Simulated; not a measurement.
# AlB2-type YSi2

Computed with an electronic-structure code (plane waves, PAW, 420 eV cutoff): PBE, scalar-relativistic, no spin polarisation, Γ-centred 10×10×8 mesh, 0.05 eV Gaussian smearing. The datasets are the program's generated set soft_2.

```
Y Si
1.0
     4.10589    0.00000    0.00000
    -2.05295    3.55581    0.00000
     0.00000    0.00000    3.95538
Y Si
1 2
Direct
  0.00000 0.00000 0.00000
  0.33333 0.66667 0.50000
  0.66667 0.33333 0.50000
```

The Crystallography Open Database holds a cell of this formula and space group, from which this one stands far in volume, proportions or bonds. The database's entry of this formula in the relaxed cell's space group, P6/mmm, has axes of 3.830 × 3.830 × 4.140 Å and 17.53 Å³/atom (1967), the relaxed one 4.106 × 4.106 × 3.955 Å and 19.25.

The cell above was scaled in volume, and shape and atoms were relaxed at each volume within its symmetry. Energies are counted from the cell above.

| V (Å³/atom) | ΔE (meV/atom) | P from the stress (GPa) |
| --- | --- | --- |
| 18.190 | 16.75 | 5.39 |
| 18.479 | 8.53 | 3.74 |
| 18.864 | 2.06 | 1.75 |
| 19.249 | 0.00 | 0.00 |
| 19.634 | 1.86 | -1.59 |
| 20.019 | 7.33 | -3.01 |
| 20.597 | 21.59 | -4.85 |
| 21.174 | 41.83 | -6.38 |

Problem. Do the energies and the pressures agree? Compare −ΔE/ΔV between neighbouring points (1 meV/Å³ = 0.1602 GPa) with the mean of their pressures.

Solution. 
```tsv
interval (Å³/atom)	−ΔE/ΔV (GPa)	mean P (GPa)
18.19 to 18.48	4.6	4.6
18.48 to 18.86	2.7	2.7
18.86 to 19.25	0.9	0.9
19.25 to 19.63	-0.8	-0.8
19.63 to 20.02	-2.3	-2.3
20.02 to 20.60	-4.0	-3.9
20.60 to 21.17	-5.6	-5.6
```
They differ by 0.05 GPa at most.

Problem. What do the two routes give for V0, B0 and B0′?

Solution. A third-order Birch–Murnaghan fit of the energies: V0 = 19.25 Å³/atom, B0 = 83 GPa, B0′ = 4.5. A polynomial of P in ln V, with B = −dP/d ln V at P = 0: V0 = 19.25 Å³/atom, B0 = 84 GPa, B0′ = 4.6.

B0·V0 = 83.1 GPa × 19.25 Å³ = 9.99 eV/atom sets the scale: near the minimum ΔE ≈ ½ B0 V0 x², with x = V/V0 − 1, and a pressure of 0.8 GPa squeezes the volume by about 1 %. At the ends of the curve: x = −5.5 % predicts 15.1 meV/atom and the run gives 16.8; x = +10.0 % predicts 49.9 meV/atom and the run gives 41.8. The curve is steeper than the parabola on the compressed side and flatter on the expanded side: the bulk modulus rises with pressure.

The cell is a metal with an odd number of electrons, and spin polarisation wasn't tried.

Wall times with 3 atoms in the input, where recorded: PBE fixed-volume relaxation (7 runs), 5 to 6.5 s each; PBE single point, 14 s. They ran on 2 threads of Arm Neoverse V1. Launch command: `dft run input.yaml --threads 2 --pin off --max-ram 2662MiB --backend cpu --events-out ev --progress --plain --runs-dir out`. This isn't a like-for-like benchmark. The hosts were shared, and the program was a development build.
